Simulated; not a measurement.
Relaxed sheet of Y$_{2}$NF$_{2}$ (a trial structure of the M2XT2 hcp type):

```
Y N F
1.0
     3.38434    0.00000    0.00000
    -1.69217    2.93093    0.00000
     0.00000    0.00000   34.00000
Y N F
2 1 2
Direct
  0.33333 0.66667 0.54053
  0.66667 0.33333 0.45947
  0.00000 0.00000 0.50000
  0.00000 0.00000 0.57992
  0.00000 0.00000 0.42008
```

Theory: DFT PBE+D3(BJ), scalar-relativistic, plane waves, PAW. Settings: cutoff 420 eV, Γ-centred mesh 12×12×1 on the computed 5-atom cell, Gaussian smearing of 0.10 eV; no spin polarisation. No periodic images along c.

Atoms relax at each strain; stress is positive in compression. Unstrained: gap none (metal or semimetal), thickness 5.435 Å.

Q: How does it respond to biaxial strain of -4, -2, +2, +4, +7 %?

A:
| strain (%) | ΔE (meV/cell) | σxx (N/m) | σyy (N/m) | gap | thickness (Å) |
| --- | --- | --- | --- | --- | --- |
| -4 | 217.7 | 9.46 | 9.46 | none (metal or semimetal) | 5.555 |
| -2 | 52.8 | 4.44 | 4.44 | none (metal or semimetal) | 5.491 |
| +2 | 50.1 | -3.90 | -3.90 | none (metal or semimetal) | 5.386 |
| +4 | 193.8 | -7.27 | -7.27 | none (metal or semimetal) | 5.345 |
| +7 | 564.1 | -11.43 | -11.43 | none (metal or semimetal) | 5.295 |

Spin polarisation was left out, and a magnetic state may lie lower.

Wall times with 5 atoms in the input, where recorded: PBE+D3(BJ) relaxation (5 runs), 69 s to 1.8 min each; PBE+D3(BJ) cell relaxation, 94 s. They ran on one thread (processor not recorded). Each time covers all that its run computed. The program was a development build.
